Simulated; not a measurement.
A relaxation computed with an electronic-structure code, from input to last step.

```yaml
crystal:
  lattice:
    - [4.204054659, 0.0, 0.0]
    - [-2.1020273295, 3.6408181336, 0.0]
    - [0.0, 0.0, 3.3189908539]
  atoms:
    - { symbol: Mg, position: [0.3333333333, 0.6666666667, 0.5] }
    - { symbol: Mg, position: [0.6666666667, 0.3333333333, 0.5] }
    - { symbol: Al, position: [0.0, 0.0, 0.0] }
basis:
  ecutwfc: 420
kpoints:
  mp_grid: { grid: [6, 6, 6] }
hamiltonian:
  xc: pbe
scf:
  occupations: { method: gaussian, width: 0.1 }
  lower_state_search: "off"
output:
  forces: true
  stress: true
  eigenvalues: true
relax:
  adjacent_minimum: "off"
  f_tol: 0.04
  max_steps: 70
  cell: { stress_tol: 0.4 }
```

```bash
dft run input.yaml --threads 1 --pin off --max-ram 2560MiB --backend cpu --events-out ev --progress --plain --runs-dir out
```

Theory: DFT PBE, scalar-relativistic, plane waves, PAW.

Of 6 frames 6 are shown, positions in Å and forces in eV/Å; the SCF threshold varies from step to step. Steps run on the plane waves of an earlier cell, with a Pulay correction in the pressure. The basis is chosen afresh for the last frame, the zero of the energies, and at times for earlier ones too; energy and pressure step there, also at an unchanged geometry. Here that happened at step 6 (-3 meV/atom, 0.2 GPa); the frames before carry an error of that size.

```xyz
3
Lattice="4.2041 0.0000 0.0000 -2.1020 3.6408 0.0000 0.0000 0.0000 3.3190" Properties=species:S:1:pos:R:3:forces:R:3 pbc="T T T" step=1 free_energy_over_end_meV_per_atom=435.28 pressure_GPa=17.71
Mg    0.0000    2.4272    1.6595    0.0000    0.0000    0.0000
Mg    2.1020    1.2136    1.6595    0.0000    0.0000    0.0000
Al    0.0000    0.0000    0.0000    0.0000    0.0000    0.0000
3
Lattice="4.4121 0.0000 0.0000 -2.2060 3.8210 0.0000 0.0000 0.0000 3.2597" Properties=species:S:1:pos:R:3:forces:R:3 pbc="T T T" step=2 free_energy_over_end_meV_per_atom=177.80 pressure_GPa=9.10
Mg    0.0000    2.5473    1.6299    0.0000    0.0000    0.0000
Mg    2.2060    1.2737    1.6299    0.0000    0.0000    0.0000
Al    0.0000    0.0000    0.0000    0.0000    0.0000    0.0000
3
Lattice="4.6181 0.0000 0.0000 -2.3090 3.9994 0.0000 0.0000 0.0000 3.0976" Properties=species:S:1:pos:R:3:forces:R:3 pbc="T T T" step=3 free_energy_over_end_meV_per_atom=33.18 pressure_GPa=4.49
Mg    0.0000    2.6662    1.5488    0.0000    0.0000    0.0000
Mg    2.3090    1.3331    1.5488    0.0000    0.0000    0.0000
Al    0.0000    0.0000    0.0000    0.0000    0.0000    0.0000
3
Lattice="4.7428 0.0000 0.0000 -2.3714 4.1074 0.0000 0.0000 0.0000 3.0805" Properties=species:S:1:pos:R:3:forces:R:3 pbc="T T T" step=4 free_energy_over_end_meV_per_atom=6.17 pressure_GPa=1.45
Mg    0.0000    2.7382    1.5402    0.0000    0.0000    0.0000
Mg    2.3714    1.3691    1.5402    0.0000    0.0000    0.0000
Al    0.0000    0.0000    0.0000    0.0000    0.0000    0.0000
3
Lattice="4.8075 0.0000 0.0000 -2.4037 4.1634 0.0000 0.0000 0.0000 3.0921" Properties=species:S:1:pos:R:3:forces:R:3 pbc="T T T" step=5 free_energy_over_end_meV_per_atom=3.40 pressure_GPa=-0.09
Mg    0.0000    2.7756    1.5460    0.0000    0.0000    0.0000
Mg    2.4037    1.3878    1.5460    0.0000    0.0000    0.0000
Al    0.0000    0.0000    0.0000    0.0000    0.0000    0.0000
3
Lattice="4.8075 0.0000 0.0000 -2.4037 4.1634 0.0000 0.0000 0.0000 3.0921" Properties=species:S:1:pos:R:3:forces:R:3 pbc="T T T" step=6 free_energy_over_end_meV_per_atom=0.00 pressure_GPa=0.13
Mg    0.0000    2.7756    1.5460    0.0000    0.0000    0.0000
Mg    2.4037    1.3878    1.5460    0.0000    0.0000    0.0000
Al    0.0000    0.0000    0.0000    0.0000    0.0000    0.0000
```

The start puts this composition into another compound's structure type, which needn't suit it. At the end the space group is P6/mmm (tolerance 0.05 Å).

It took 9.5 s on 1 thread of Arm Neoverse V1, with other jobs on the host, peak memory 0.32 GiB.

The k mesh is coarse.